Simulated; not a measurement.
Theory: DFT PBE, scalar-relativistic, plane waves, PAW. Settings: cutoff 420 eV, Γ-centred meshes spaced at most about 0.3 Å⁻¹, and about 0.25 Å⁻¹ or finer for metals (2π included), Gaussian smearing. No spin polarisation.

These are static total energies at zero pressure.

Two relaxed structures of Zr₂SeS₂:

A.

```yaml
crystal:
  lattice:
    - [-2.33654, 2.33654, 4.84744]
    - [2.33654, -2.33654, 4.84744]
    - [2.33654, 2.33654, -4.84744]
  atoms:
    - { symbol: Zr, position: [0.25000, 0.75000, 0.50000] }
    - { symbol: Zr, position: [0.75000, 0.25000, 0.50000] }
    - { symbol: Se, position: [0.00000, 0.00000, 0.00000] }
    - { symbol: S, position: [0.35009, 0.35009, 0.00000] }
    - { symbol: S, position: [0.64991, 0.64991, 0.00000] }
```

B.

```yaml
crystal:
  lattice:
    - [3.59307, 0.00000, 0.00000]
    - [-1.79654, 3.11169, 0.00000]
    - [0.00000, 0.00000, 10.43744]
  atoms:
    - { symbol: Zr, position: [0.66667, 0.33333, 0.18385] }
    - { symbol: Zr, position: [0.66667, 0.33333, 0.81615] }
    - { symbol: Se, position: [0.00000, 0.00000, 0.00000] }
    - { symbol: S, position: [0.00000, 0.00000, 0.32324] }
    - { symbol: S, position: [0.00000, 0.00000, 0.67676] }
```

Question: Which form is favoured at zero pressure, and by what margin per atom?

Answer: B is lower, by 199 meV/atom. A has space group I4/mmm (No. 139), 21.2 Å³/atom and no gap on its mesh; B has space group P-6m2 (No. 187), 23.3 Å³/atom and no gap. Counting S or Se atoms around Zr (for each partner element, those within 1.25 times its shortest distance or 1.15 times the sum of covalent radii, where it is the nearest in units of that sum or under 1.3; a plus sign parts groups by distance over the sum of covalent radii), A has Zr 4+4 and B has Zr 6. Both come from invented guesses. Shaken at random and relaxed again, B came back. Checks on B: no imaginary mode on a 2×2×1 q mesh.

Weakly bound directions are ill-defined at this level, which has no dispersion term (P-6m2), and this can change margins and order among such cells. Cells without such a test can be saddle points.
